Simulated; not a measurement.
Method: DFT PBE, scalar-relativistic, plane waves, PAW. Cutoff 420 eV, Γ-centred meshes of about 0.25 Å⁻¹ or finer for metals and 0.3 Å⁻¹ for insulators (2π included), Gaussian smearing. No spin polarisation.

This relaxed MgCd3O2 cell comes from a structure search over trial cells.

Space group P-3m1 (No. 164). a = 3.222 Å, b = 3.222 Å, c = 10.101 Å, α = 90.00°, β = 90.00°, γ = 120.00°
```tsv
atom	site	symmetry	x	y	z
Mg	1a	-3m.	0.0000	0.0000	0.0000
Cd	2d	3m.	0.6667	0.3333	0.2637
Cd	1b	-3m.	0.0000	0.0000	0.5000
O	2d	3m.	0.3333	0.6667	0.1128
```

Question: Is it a true minimum?

Answer: As far as tested, yes. The phonons on a 3×3×1 q mesh of the computed 6-atom cell show no imaginary mode. (Phonon run: 12×12×4 k mesh, Gaussian smearing of 0.10 eV.) After random moves of the atoms it relaxes back. The optical modes at Γ run from 45 to 468 cm⁻¹. Mg is surrounded by 6 O at 2.18 Å, 6 Mg at 3.22 Å and 6 Cd at 3.25 Å; Cd on a site of symmetry 3m has 3 O at 2.41 Å, 3 Cd at 3.03 Å, 6 Cd at 3.22 Å and 3 Mg at 3.25 Å; Cd on a site of symmetry -3m is surrounded by 6 Cd at 3.03 Å and 6 Cd at 3.22 Å; around O lie 3 Mg at 2.18 Å and 3 Cd at 2.41 Å. The phonon run warned that its eigensolver hadn't fully converged.

Phonons of metals hang on the k mesh and the smearing.

Wall time of the runs, where recorded: PBE cell relaxation (6 atoms), 3.5 min on one thread; PBE phonon run, 39 min on 3 threads. They ran on AMD EPYC (Zen 3). This isn't a like-for-like benchmark. The hosts were shared, so the times are rough. The program was a development build.
